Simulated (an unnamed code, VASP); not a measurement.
# C127N (N_C) in two plane-wave programs

One calculation is typed for both programs; each brings its own data sets. How far apart do they land? The cell is taken from a series of runs on this material, whose earlier steps may have relaxed, scaled, displaced or heated it; both programs get it as it stands.

Program: the unnamed code. Level of theory: plane waves, with VASP 6.6.1 beside it; PBEsol. Results are calculated unless marked as measured.

### Step 1. The structure

The cell holds 128 atoms: 127 C and 1 N. Its edges and angles: a = 10.052 Å, b = 10.052 Å, c = 10.052 Å, α = 60.0°, β = 60.0°, γ = 60.0°. It derives from C (C (Fd-3m)). Nearest the centre at fractional (0.500, 0.500, 0.500): N128 at 0.00 Å, C78 at 1.55 Å, C54 at 1.55 Å, C84 at 1.55 Å, C85 at 1.55 Å, C79 at 2.51 Å, C108 at 2.51 Å, C86 at 2.51 Å. The cell carries charge +1.

### Step 2. VASP: single point, PBEsol

A single point takes one fixed geometry, so differences don't come from the geometry; what else differs is listed under the comparison.

Lines of VASP's logs that name or quote its potential files are left out.

Contents of INCAR:

```
SYSTEM = C127N
PREC = Accurate
ENCUT = 520
EDIFF = 1E-06
NELM = 120
ISMEAR = 0
SIGMA = 0.01
LREAL = Auto
ALGO = Normal
GGA = PS
NELECT = 512
NBANDS = 352
LORBIT = 11
LWAVE = .FALSE.
LCHARG = .FALSE.
ISIF = 2
ISYM = 0
LASPH = .TRUE.
GGA_COMPAT = .FALSE.
EFERMI = MIDGAP
KPAR = 4
```

Contents of POSCAR:

```
C127N
1.0
    0.0000000000      7.1075238969      7.1075238969
    7.1075238969      0.0000000000      7.1075238969
    7.1075238969      7.1075238969      0.0000000000
C N
127 1
Direct
    0.9998950000      0.0001400000      0.9998750000
    0.0624400000      0.0626900000      0.0624200000
[... 19 atom lines left out ...]
    0.0623050000      0.5629450000      0.5626800000
[... 1 atom line left out ...]
    0.0623200000      0.5629300000      0.8121600000
[... 5 atom lines left out ...]
    0.0623150000      0.8124300000      0.5626550000
[... 15 atom lines left out ...]
    0.3122250000      0.3124650000      0.5626350000
    0.2497400000      0.2499850000      0.7499950000
    0.3122450000      0.3125050000      0.8126000000
[... 3 atom lines left out ...]
    0.3122250000      0.5629100000      0.3122050000
    0.2505850000      0.4996200000      0.4993600000
    0.3110600000      0.5631250000      0.5628450000
    0.2505800000      0.4996600000      0.7501350000
    0.3122750000      0.5629400000      0.8126000000
[... 2 atom lines left out ...]
    0.2497450000      0.7502600000      0.2497250000
    0.3122500000      0.8128800000      0.3122300000
    0.2505800000      0.7504150000      0.4993900000
    0.3122700000      0.8128750000      0.5626750000
    0.2497550000      0.7502900000      0.7500200000
[... 6 atom lines left out ...]
    0.5627050000      0.0625200000      0.5626850000
[... 1 atom line left out ...]
    0.5626800000      0.0625550000      0.8121700000
[... 3 atom lines left out ...]
    0.5626550000      0.3124650000      0.3122050000
    0.4993850000      0.2508000000      0.4993650000
    0.5628850000      0.3112600000      0.5628650000
    0.4994000000      0.2508250000      0.7501400000
    0.5626950000      0.3125150000      0.8126000000
[... 1 atom line left out ...]
    0.5627000000      0.5629450000      0.0622850000
    0.4993800000      0.4996200000      0.2505650000
    0.5628650000      0.5631250000      0.3110400000
    0.5629800000      0.5632200000      0.5629600000
    0.4994150000      0.4996700000      0.7502100000
    0.5627150000      0.5629600000      0.8122100000
[... 1 atom line left out ...]
    0.5626750000      0.8124300000      0.0622950000
    0.4994100000      0.7504150000      0.2505600000
    0.5626950000      0.8128750000      0.3122500000
    0.4994250000      0.7504900000      0.4994050000
[... 8 atom lines left out ...]
    0.8121900000      0.0625550000      0.5626600000
[... 4 atom lines left out ...]
    0.7500150000      0.2499850000      0.2497200000
    0.8126200000      0.3125050000      0.3122250000
    0.7501600000      0.2508250000      0.4993800000
    0.8126200000      0.3125150000      0.5626750000
    0.7500350000      0.2500100000      0.7500150000
[... 2 atom lines left out ...]
    0.8121800000      0.5629300000      0.0623000000
    0.7501550000      0.4996600000      0.2505600000
    0.8126200000      0.5629400000      0.3122550000
    0.7502300000      0.4996700000      0.4993950000
[... 5 atom lines left out ...]
    0.7500400000      0.7502900000      0.2497350000
[... 5 atom lines left out ...]
    0.4999700000      0.5002300000      0.4999500000
```

Contents of KPOINTS:

```
Points of the shifted mesh
8
Reciprocal
 0.2500000000  0.2500000000  0.2500000000 1
 0.2500000000  0.2500000000  0.7500000000 1
 0.2500000000  0.7500000000  0.2500000000 1
 0.2500000000  0.7500000000  0.7500000000 1
 0.7500000000  0.2500000000  0.2500000000 1
 0.7500000000  0.2500000000  0.7500000000 1
 0.7500000000  0.7500000000  0.2500000000 1
 0.7500000000  0.7500000000  0.7500000000 1
```

PAW data sets: C and N (PBE family, release 64).

Started as:

```sh
$ mpirun -np 16 vasp_std
```

Numbers of over 12 decimals in the logs are rounded to 6 here.

What it wrote:

```text
[banner, memory and clock lines left out]
running   16 mpi-ranks, on    1 nodes
[...]
|                                                                             |
|           W    W    AA    RRRRR   N    N  II  N    N   GGGG   !!!           |
|           W    W   A  A   R    R  NN   N  II  NN   N  G    G  !!!           |
|           W    W  A    A  R    R  N N  N  II  N N  N  G       !!!           |
|           W WW W  AAAAAA  RRRRR   N  N N  II  N  N N  G  GGG   !            |
|           WW  WW  A    A  R   R   N   NN  II  N   NN  G    G                |
|           W    W  A    A  R    R  N    N  II  N    N   GGGG   !!!           |
|                                                                             |
|     For optimal performance we recommend to set                             |
|       NCORE = 2 up to number-of-cores-per-socket                            |
|     NCORE specifies how many cores store one orbital (NPAR=cpu/NCORE).      |
|     This setting can greatly improve the performance of VASP for DFT.       |
[...]
DAV:   5    -0.128415963786E+04   -0.60884E-01   -0.60774E-01  7088   0.123E+00BRMIX: very serious problems
 the old and the new charge density differ
 old charge density:   513.00000 new  511.99999
BRMIX: very serious problems
 the old and the new charge density differ
 old charge density:   513.00000 new  511.99999
BRMIX: very serious problems
 the old and the new charge density differ
 old charge density:   513.00000 new  511.99999
BRMIX: very serious problems
 the old and the new charge density differ
 old charge density:   513.00000 new  511.99999
    0.453E+01
DAV:   6    -0.125150013715E+04    0.32660E+02   -0.21958E+01  6824   0.832E+00    0.266E+01
DAV:   7    -0.124045056066E+04    0.11050E+02   -0.30726E+01  6560   0.905E+00    0.566E+00
DAV:   8    -0.124047227778E+04   -0.21717E-01   -0.15270E+00  6768   0.243E+00    0.187E+00
DAV:   9    -0.124047342301E+04   -0.11452E-02   -0.15636E-01  6824   0.680E-01    0.389E-01
[...]
DAV:  13    -0.124047213432E+04   -0.16203E-04   -0.63946E-05  6856   0.145E-02    0.926E-03
DAV:  14    -0.124047213618E+04   -0.18633E-05   -0.49969E-06  6472   0.471E-03    0.411E-03
DAV:  15    -0.124047213623E+04   -0.50215E-07   -0.10719E-06  4416   0.231E-03
   1 F= -.12404721E+04 E0= -.12404721E+04  d E =0.000000E+00
```

From OUTCAR (step 2):

```text
  FREE ENERGIE OF THE ION-ELECTRON SYSTEM (eV)
  ---------------------------------------------------
  free  energy   TOTEN  =     -1240.4721362302 eV

  energy  without entropy=    -1240.4721362302  energy(sigma->0) =    -1240.47213623
```

The cell is charged against a uniform background.

The run ends at a pressure of -2.25 GPa, with forces up to 0.074 eV/Å.

### Step 3. The unnamed code: single point, PBEsol

The unnamed code runs on its PAW soft_1 files.

The same cell, functional and mesh now go to the unnamed code.

Contents of input.yaml:

```yaml
crystal:
  checkpoint: "../qp1.relax.run"
  host: checkpoint
total_charge: 1
basis:
  ecutwfc: 420
  xc_grid: 2
hamiltonian:
  xc: pbesol
  pseudopotentials: { kind: paw, paw: { folder: soft_1 }, xc_functional: pbe }
kpoints:
  mp_grid: { grid: [2, 2, 2], shift: [0.5, 0.5, 0.5] }
scf:
  occupations: { method: fixed }
  max_iter: 100
output:
  forces: true
  charged_corrections:
    epsilon: 5.87
    static_epsilon: 5.87
    defect_position: [0.5, 0.5, 0.5]
  eigenvalues: true
  eigenstates: { localisation: true }
checkpoint:
  read: "../qp1.relax.run"
  write: "../qp1.a0.run"
  compress: false
  write_wavefunctions: false
  write_every: 100000
```

Started as:

```sh
$ dft run input.yaml --threads 32 --pin off --max-ram 84787MiB --backend cuda --events-out ev --progress --plain --runs-dir out --max-vram 78GiB
```

What it wrote:

```text
crystal.checkpoint: the structure is that of <dir>, a `relax` run, at its step 5: its result, under pbesol at a charge of 1 e; 128 atoms read, 0 with a starting moment; crystal.structure_sha256 for this input is
Engine: dft, aarch64-unknown-linux-gnu
Pseudopotentials: kind: paw
Pseudopotential: C, paw, valence charge 4, recommended cutoff 420 eV (normal), soft_1/C.paw
Pseudopotential: N, paw, valence charge 5, recommended cutoff 420 eV (normal), soft_1/N.paw
Functional definition: PBEsol
  exchange = pbesol_x
  correlation = pbesol_c
device memory: the entry about to start is reckoned to put 13.6 GiB on a device that reports 177.5 GiB free (of which the cap on the GPU budget leaves the run 78.0 GiB)
GPU FFT provider: cuFFT
GPU libraries: cuBLAS 13.8.1, cuFFT 12.4.0, cuSOLVER 12.3.2
GPU matrix products: emulated (plane waves: as basis.precision tells), large ones in fixed point in workspaces of 1.00 GiB
Crystal: 128 atoms, lattice volume = 718.100 Å³
Basis set: ecut = 420 eV, 14163 PW (Γ), exchange–correlation on 144×144×144 points (8 copies of the dense FFT grid, shifted against one another)
Bands: 384, of which v1, the nominal top of the filled ones, is band 256 counted from 1 (255 counted from 0)
Symmetry: 1 space group operations
Space group: P1 (ITA 1), of the structure as read, at distance tolerance 9.0e-5 Å
k-points: 4 of 8 (time reversal used)
Non-local potential: C, projectors of the file, l = 0: 2, l = 1: 2, l = 2: 1
Non-local potential: N, projectors of the file, l = 0: 2, l = 1: 2, l = 2: 1
PAW form: soft (Blöchl's): semilocal exchange-correlation on the pseudo side does not see the compensation charge
PAW frozen core: C, regenerated for the run's functional, and the local potential with it (the file was generated under x = pbe(κ = 0.804, μ = 0.219515), c = pbe(β = 0.066725))
PAW frozen core: N, regenerated for the run's functional, and the local potential with it (the file was generated under x = pbe(κ = 0.804, μ = 0.219515), c = pbe(β = 0.066725))
PAW one-centre angular grid: C, 110 points (default); XC on 64 Gauss nodes
PAW one-centre angular grid: N, 110 points (default); XC on 64 Gauss nodes
Initial density: read from a saved state, or passed on in memory by an earlier SCF of this step, an earlier step, the calling program or the single point that the run made first
Initial wavefunctions: pseudopotential atomic-orbital guess — the wavefunctions supplied were not used: k-point sampling differs
GPU buffer pool allocated for 373248 grid points (all kernels)
GPU transforms: local potential and band sums: pruned to the plane-wave sphere, on 72×72×72
Functional: x = pbesol(κ = 0.804, μ = 0.123457), c = pbesol(β = 0.046)
iter 1 solved again at ethr=4.46e-6 eV; its pass at ethr=3.10e-3 eV (dr2=2.28e-2 eV) is discarded
SCF iter   1: F=—  HF=-31718.485164 eV  |Δ(HF+E_count)|=         —  Δρ=2.36e-3  dr2=2.02e-2  Hψ=8290
preconditioner: auto → Resta (q_TF=auto, 2.579 Å⁻¹)  ε∞=4.4  [insulator: Δε(μ)=3.912 eV  Ē_g=17.067 eV  n_scr=180 (ndim 8)  ℏωp=31.4 eV  f_vac=0.000  ε∞_Penn≈4.4]
SCF iter   2: F=—  HF=-31718.479482 eV  |Δ(HF+E_count)|=   5.68e-3  Δρ=1.26e-3  dr2=5.74e-3  Hψ=1051
SCF iter   3: F=—  HF=-31718.476740 eV  |Δ(HF+E_count)|=   2.74e-3  Δρ=1.43e-4  dr2=1.23e-4  Hψ=2128
SCF iter   4: F=—  HF=-31718.478447 eV  |Δ(HF+E_count)|=   1.71e-3  Δρ=5.11e-5  dr2=1.15e-5  Hψ=2075
SCF iter   5: F=—  HF=-31718.479012 eV  |Δ(HF+E_count)|=   5.65e-4  Δρ=1.84e-5  dr2=2.28e-6  Hψ=2075
SCF iter   6: F=-31718.479012 eV  HF=-31718.479012 eV  |Δ(HF+E_count)|=   3.38e-7  Δρ=4.29e-6  dr2=9.79e-8  Hψ=10575
SCF 1 converged in 6 iterations: F = -31718.479012 eV  dr2 = 9.79e-8
  greatest PAW one-centre occupation: 0.777 electrons in one spin orbital (limit 2), on the N atom at site 84 (counted from 0), in its partial waves of l = 0
SCF converged after 6 iterations
Free energy (F): -31718.479012 eV
Harris-Foulkes:  -31718.479012 eV  (|F-HF|=5.57e-8)
Internal energy: -31718.479012 eV  (E = F + TS)
E sigma→0 (E₀):  -31718.479012 eV
Fermi energy:    13.304333 eV
--- Per-component energies (eV) ---
  E_band       = 2258.300585
  E_kinetic    = 11524.724273
  E_local      = -7036.121461  (includes V_loc(G=0)·N_el)
  E_nonlocal   = 2951.599418
  E_hartree    = 1676.868018
  E_xc         = -6073.969500
  E_vxc        = -7526.361239  (∫ρ·V_xc dr)
  E_paw        = -12322.644664  (= ΣΔE_a)
  E_vpaw       = -1009.274453  (= ΣTr[D̂ρ^β])
  E_aug_tail   = 0.003438  (compensation charges beyond the density's cutoff)
  E_ewald      = -22441.646394
  E_core_change = 2.707861  (= ΣΔE_core)
  E_smearing   = -0.000000  (= −TS)
  E_closure    = 0.000000  (closes the sum)
  E_deformation_potential = 21.790513  (in the stress; not in F)
  Σ components = -31718.479012   (vs F -31718.479012, Δ=0.00e0)
--- Forces (eV/Å), atoms counted from 1 ---
  atom   1  C      0.03564404     0.03725805     0.03440723
  atom   2  C     -0.03653060    -0.03521091    -0.03872985
  atom   3  C      0.03318644     0.03287487     0.03573879
  atom   4  C     -0.03535434    -0.03421948    -0.03995103
  atom   5  C      0.03404613     0.03467410     0.05358263
  atom   6  C     -0.03376293    -0.03445840    -0.03788875
  [... 122 more lines of this table ...]
  max |Σ_I F_I| component: 2.60e-5 eV/Å
--- Charged-cell corrections in eV (Makov–Payne, q = +1.000 e, ε = 5.870) ---
  F (periodic)     = -31718.479012  (uncorrected; the corrections below are reported, never added to it)
  E_corr1          = +0.395605  (monopole, q²α_M/2εL)
  F Makov-Payne    = -31718.083407  (F + E_corr1; no measured alignment; for a localised charge, not one spread in a band: unchecked)
  no potential alignment in this run, which stands beside a crystal: run the host's input off dft write-host-input, and read the two finished runs by dft place-levels (neither reads a slab, a wire or a sheet, whose cell leaves a vacuum)
--- Band table (eV) ---
  k-point 0: bands = ["-8.7343", "-7.6871", "-7.0210", "-6.6056", "-6.6055", "-6.3678", "-6.2935", "-6.2934", "-6.1506", "-6.0025", "-6.0024", "-5.5946", "-5.2579", "-5.1506", "-5.1506", "-4.9212", "-
  k-point 1: bands = ["-8.6956", "-7.5858", "-7.2957", "-6.9930", "-6.8805", "-6.5263", "-6.2422", "-6.0134", "-5.7859", "-5.6537", "-5.4453", "-5.3543", "-5.1733", "-5.0049", "-4.8651", "-4.7459", "-
  k-point 2: bands = ["-8.6956", "-7.5859", "-7.2956", "-6.9929", "-6.8805", "-6.5265", "-6.2421", "-6.0133", "-5.7858", "-5.6537", "-5.4453", "-5.3543", "-5.1733", "-5.0051", "-4.8651", "-4.7457", "-
  k-point 3: bands = ["-8.6956", "-7.5858", "-7.2957", "-6.9930", "-6.8805", "-6.5264", "-6.2422", "-6.0134", "-5.7858", "-5.6537", "-5.4453", "-5.3542", "-5.1733", "-5.0050", "-4.8652", "-4.7457", "-
```

Run time: 2.6 s. Hardware: 1 × NVIDIA GB200 (shared by up to 2 runs) with 32 threads of Arm Neoverse V2, shared host; peak memory 1.3 GiB.

### Step 4. Differences

Known differences besides the potentials themselves: fixed occupations in the unnamed code, narrow Gaussian smearing in VASP; the cutoff is 420 eV in the unnamed code and 520 eV in VASP (PREC = Accurate, projectors in real space); the unnamed code makes its cores anew for this functional, VASP keeps those of its PBE data sets. Total energies have different zeros and are not compared.

Compared:

```
              quantity  unnamed  VASP  difference
gap on the k mesh (eV)   3.925  3.924      +0.001
```

Forces on 10 of the 128 atoms, those with the largest forces and the largest differences (eV/Å; atoms numbered as in POSCAR):

```
atom         unnamed x, y, z            VASP x, y, z
  C5     0.034, 0.035, 0.054     0.034, 0.035, 0.055
 C17     0.033, 0.053, 0.034     0.035, 0.056, 0.035
 C22  -0.040, -0.039, -0.044  -0.038, -0.038, -0.042
 C24  -0.030, -0.049, -0.039  -0.032, -0.050, -0.040
 C30  -0.034, -0.039, -0.049  -0.029, -0.036, -0.051
 C54   0.009, -0.027, -0.031   0.004, -0.017, -0.024
 C61     0.036, 0.032, 0.041     0.031, 0.030, 0.031
 C65     0.056, 0.032, 0.033     0.056, 0.034, 0.034
C108     0.032, 0.034, 0.037     0.028, 0.042, 0.030
C113  -0.042, -0.049, -0.029  -0.040, -0.050, -0.032
```

The forces differ by 2.8 meV/Å r.m.s., which is 8.0 % of the r.m.s. force of 0.035 eV/Å (both taken over all components). A gap on the mesh is an upper bound, since the band edges may lie between its points. The cell carries a charge of +1 e against a uniform background, so its pressure also hangs on how the neutralising background is counted, and in a defect's cell a gap may be the spacing between its levels.

### Step 5. What came out

```json
{
  "r.m.s. force difference (single point, PBEsol)": "2.8 meV/Å"
}
```

In words: The r.m.s. force difference is 2.8 meV/Å (single point, PBEsol), within the 12 meV/Å picked in this series as the mark of a large difference. VASP runs on this material, other cells and data sets included, that failed, so that no pair exists: single point, PBEsol (timeout). How closely two codes agree says nothing of how well the functional describes the real material.

[Lines on the potential files, build, host, timing and source positions are cut from VASP's logs without a mark.]

[Logs are printed without paths, hosts, clocks, repeated set-up lines and the standing remarks that a program may print on its own settings, such as how far it seeks lower states.]

[Hosts, paths, dates, database ids (printed as entryN), source tags and the programs' standing remarks are cut or masked in the printed files.]

[VASP runs that did not converge can be left out without a line of their own.]
